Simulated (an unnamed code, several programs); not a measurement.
MgSe in the h-MgO-type structure, relaxed with r2SCAN in the unnamed code (plane waves, PAW): the symmetry is P6_3/mmc (No. 194, hexagonal); conventional cell a = 4.503 Å, c = 5.598 Å, 24.58 Å³ an atom. Around Mg lie 5 Se at 2.60–2.80 Å; around Se lie 5 Mg at 2.60–2.80 Å. The cell was then scaled with its shape and fractional coordinates held, which makes it stiffer than a relaxed compression. No spin polarisation and no zero-point or thermal motion; the cell was built from a prototype and may be hypothetical.

```
V (Å³/atom)  E (meV/atom)
     23.102         16.29
     23.839          3.85
     24.576          0.00
     26.051         13.39
```

Question: Pass a cubic E = c₀ + c₁u + c₂u² + c₃u³, with u = V − 24.392 Å³, through these points.

Answer: c₀ = 0.22, c₁ = -2.489, c₂ = 7.096, c₃ = -0.4889 (meV and Å³).

Question: Where is the minimum, and what bulk modulus follows?

Answer: dE/du = 0 at u = +0.179, so V₀ = 24.57 Å³. B = V₀ d²E/dV² = 24.57 × (2c₂ + 6c₃u) = 24.57 × 13.668 = 336 meV/Å³, and 1 meV/Å³ is 0.16022 GPa: 54 GPa. A third-order Birch-Murnaghan fit to all five points gives 24.57 Å³ and 53 GPa.

Question: Predict the energy and the pressure at the withheld volume, 25.314 Å³.

Answer: With u = +0.922: E ≈ 3.57 meV and P = −dE/dV ≈ -1.50 GPa. The run gives 3.52 meV and, from its stress, -1.49 GPa.

Cost: 5 of the runs behind this (r2SCAN single point; inputs of 4 atoms) needed 4.6 to 5.4 s of wall time each (median 5.3 s), on 2 threads of Arm Neoverse V1. Launch command: `dft run input.yaml --threads 2 --pin off --max-ram 2764MiB --backend cpu --events-out ev --progress --plain --runs-dir out`. The hosts were shared with other jobs. The unnamed code was a development build.
